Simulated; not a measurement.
Here is an unrelaxed guess for B.

```
CELL_PARAMETERS angstrom
2.81167 -4.08520 0.00000
2.81167 4.08520 0.00000
-1.27707 0.00000 4.65025
ATOMIC_POSITIONS crystal
B 0.40440 0.89280 0.60820
B 0.10720 0.59560 0.39180
B 0.59560 0.10720 0.39180
B 0.89280 0.40440 0.60820
B 0.29600 0.09540 0.16840
B 0.90460 0.70400 0.83160
B 0.70400 0.90460 0.83160
B 0.09540 0.29600 0.16840
B 0.20107 0.99893 0.80850
B 0.00107 0.79893 0.19150
B 0.79893 0.00107 0.19150
B 0.99893 0.20107 0.80850
```

All numbers below come from DFT PBE, scalar-relativistic, plane waves, PAW. Plane waves to 420 eV, a k mesh through Γ of 4×4×4 on the computed 12-atom cell and Gaussian smearing (0.10 eV); no spin polarisation.

Energies count from the standard state of B at the same level.

Problem. What does a single point on this coarse mesh give?

Solution. The pressure is 19.7 GPa (the mean over three directions, positive in compression), the largest force is 2.12 eV/Å, and the energy is +1.05 eV/atom against the standard state. The shortest distance is 1.64 Å.

Problem. How much does it gain on relaxing, and where does it end?

Solution. Relaxing gains about 0.59 eV/atom (the start's value is from the coarse mesh, so the gain is rough) in 28 ionic steps and ends at +0.46 eV/atom on the finer mesh. The symmetry stays C2/m (No. 12). The volume per atom stays near 8.9 Å³. The shortest distance goes from 1.64 Å (B–B) to 1.68 Å (B–B). Conventional cell: a = 6.729 Å, b = 8.229 Å, c = 4.737 Å, β = 125.8°. B on its first site is surrounded by 6 B at 1.68–1.88 Å; B on its second site is surrounded by 6 B at 1.73–1.95 Å; B on its third site is surrounded by 4 B at 1.68–1.78 Å and 1 B at 1.88 Å.

The last run used an 8×8×10 mesh (in the run's order of axes) for its 12-atom cell and Gaussian smearing of 0.10 eV. The relaxation can't lower the symmetry of the start. Symmetry constrained the relaxation, so the result can be a saddle point. Another cell of B relaxed alike, in Cmcm, lies 196 meV/atom lower, so this cell isn't the stable form at this level.

Wall times, where recorded: PBE single point (12 atoms), 15 s; PBE cell relaxation (3 runs, 4 to 12 atoms), 3.8 to 11 min each. They ran on one thread of AMD EPYC (Zen 3) or Intel Xeon at 2.5 GHz (Skylake/Cascade Lake). Launch command: `dft run input.yaml --threads 1 --pin off --max-ram 2560MiB --backend cpu --events-out ev --progress --plain --runs-dir out`. Each time covers all that its run computed. The hosts were shared, and the program was a development build.
